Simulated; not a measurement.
All numbers below come from an electronic-structure code, DFT PBE, scalar-relativistic, plane waves, PAW. All cells share a 420 eV cutoff and Γ-centred k meshes spaced at most about 0.3 Å⁻¹ (about 0.25 or finer for metals, 2π included). No spin polarisation in the final relaxations.

All energies are static (0 K, no zero-point motion). All come from trial cells, and lower structures may exist.

Question: Order these relaxed structures of Mo5Ru by energy, lowest first, with the energy over the lowest of them.
A.

```
CELL_PARAMETERS angstrom
2.69361 0.00000 0.00000
0.00000 2.69361 0.00000
0.00000 0.00000 13.00800
ATOMIC_POSITIONS crystal
Mo 0.00000 0.00000 0.64904
Mo 0.50000 0.50000 0.82383
Mo 0.00000 0.00000 0.00000
Mo 0.50000 0.50000 0.17617
Mo 0.00000 0.00000 0.35096
Ru 0.50000 0.50000 0.50000
```

B.

```
CELL_PARAMETERS angstrom
2.76343 0.00000 0.00000
-1.38172 2.39320 0.00000
0.00000 0.00000 14.21033
ATOMIC_POSITIONS crystal
Mo 0.33333 0.66667 0.82812
Mo 0.33333 0.66667 0.17188
Mo 0.66667 0.33333 0.00000
Mo 0.66667 0.33333 0.34446
Mo 0.66667 0.33333 0.65554
Ru 0.33333 0.66667 0.50000
```

Answer: A (0 meV/atom), B (72 meV/atom). Forms: A Mo and Ru ordered on fcc sites, P4/mmm; B Mo and Ru ordered on hcp sites, P-6m2. Counting all near atoms (those within 1.25 times the shortest distance at each site; a plus sign parts nearer from farther groups; a slash parts the counts of unlike sites): A has Mo 12/4+8, Ru 12; B has Mo 12, Ru 12. Even the lowest lies +0.24 eV/atom against the elements.

Cells relaxed within their symmetry can be saddle points. Some candidate types were left out of the draw beforehand, so a known form may be missing.

Run times: of two of the runs behind this (PBE cell relaxation; inputs of 6 atoms), the shorter took 4.7 min of wall time and the longer 8 min, on one thread of AMD EPYC (Zen 3). Launch command: `dft run input.yaml --threads 1 --pin off --max-ram 2560MiB --backend cpu --events-out ev --progress --plain --runs-dir out`. The hosts were shared, so the times are rough. The program was a development build.
